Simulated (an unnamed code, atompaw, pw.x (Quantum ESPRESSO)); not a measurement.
**What a changed setting does to a pw.x run (bcc Ta)**

Potential: PAW, atompaw 4.2.0.5, LDA (PW92); core [Kr] 4d10 4f14, reference 5s2 5p6 5d3 6s2 6p0; waves: 5s (bound): rc 1.50 bohr; 6s (bound): rc 1.54 bohr; 5p (bound): rc 1.70 bohr; 6p (bound, empty): rc 1.80 bohr; 5d (bound): rc 2.25 bohr; 5d channel at 3.95 Ry: rc 2.25 bohr; local part: bessel scheme, radius 1.90 bohr; core correction: smooth core density matched at 1.45 bohr; augmentation: besselshape compensation charge, radius 1.70 bohr; PAW radius 2.25 bohr; waves and projectors: custom polynom2 7 10 vanderbiltortho.

The reference run (k-mesh 14³, cutoffs 70/700 Ry, Fermi–Dirac 0.01 Ry, mixing_beta 0.4, conv_thr 1e-9, no spin) gives 0.82 GPa at 17.128 Å³/atom, where all-electron LAPW gives 1.38 GPa. This run, with its own iteration cap, changes k-mesh points per axis to 1, a wrong or extreme entry chosen on purpose.

```
&control
  calculation='scf', prefix='x', pseudo_dir='./', outdir='./tmp', tstress=.true., disk_io='none'
/
&system
  ibrav=0, nat=1, ntyp=1, ecutwfc=70, ecutrho=700, nbnd=14,
  occupations='smearing', smearing='fd', degauss=0.01
/
&electrons
  conv_thr=1e-09, mixing_beta=0.4, electron_maxstep=70
/
ATOMIC_SPECIES
Ta 1.0 Ta.UPF
CELL_PARAMETERS angstrom
  -1.62386113 1.62386113 1.62386113
  1.62386113 -1.62386113 1.62386113
  1.62386113 1.62386113 -1.62386113
ATOMIC_POSITIONS crystal
Ta 0.0000 0.0000 0.0000
K_POINTS automatic
1 1 1 0 0 0
```

```bash
pw.x < Ta.scf.in > Ta.scf.out
```

Question: How does the run end?

Answer: It converges in 8 iterations; the free energy moves by +219.6 meV/atom and the pressure by +121.23 GPa. The result is not a property of the crystal.

```
Message from routine setup:
     using ibrav=0 with symmetry is DISCOURAGED, use correct ibrav instead
     lattice parameter (alat)  =       5.3151  a.u.
     unit-cell volume          =     115.5855 (a.u.)^3
     number of electrons       =        13.00
     number of Kohn-Sham states=           14
     kinetic-energy cutoff     =      70.0000  Ry
     charge density cutoff     =     700.0000  Ry
     scf convergence threshold =      1.0E-09
     Exchange-correlation= SLA PW NOGX NOGC
     number of k points=     1  Fermi-Dirac smearing, width (Ry)=  0.0100
     iteration #  1     ecut=    70.00 Ry     beta= 0.40
     total energy              =    -708.76161699 Ry
     estimated scf accuracy    <       0.07889602 Ry
     iteration #  2     ecut=    70.00 Ry     beta= 0.40
     total energy              =    -708.75646088 Ry
     estimated scf accuracy    <       0.02523414 Ry
     iteration #  3     ecut=    70.00 Ry     beta= 0.40
     total energy              =    -708.75690039 Ry
     estimated scf accuracy    <       0.00035595 Ry
     [... 2 iterations left out ...]
     iteration #  6     ecut=    70.00 Ry     beta= 0.40
     total energy              =    -708.75697881 Ry
     estimated scf accuracy    <          3.5E-09 Ry
     iteration #  7     ecut=    70.00 Ry     beta= 0.40
     total energy              =    -708.75697881 Ry
     estimated scf accuracy    <          7.3E-09 Ry
     iteration #  8     ecut=    70.00 Ry     beta= 0.40
     the Fermi energy is    20.2757 ev
!    total energy              =    -708.75697881 Ry
     estimated scf accuracy    <          2.7E-10 Ry
     smearing contrib. (-TS)   =      -0.04158883 Ry
     The total energy is F=E-TS. E is the sum of the following terms:
     one-electron contribution =     -10.21679784 Ry
     hartree contribution      =      17.47729412 Ry
     xc contribution           =     -19.97637518 Ry
     ewald contribution        =    -100.21180189 Ry
     one-center paw contrib.   =    -595.78770918 Ry
     convergence has been achieved in   8 iterations
          total   stress  (Ry/bohr**3)                   (kbar)     P=     1220.48
     Message from routine punch:
     Nothing written, as per user request (disk_io='none')
```

The run took about 4.2 s on one core of a shared host (AMD EPYC 9R45 96-Core Processor, 96 threads, 376 GiB, load 70).

Quantum ESPRESSO was version 7.5.
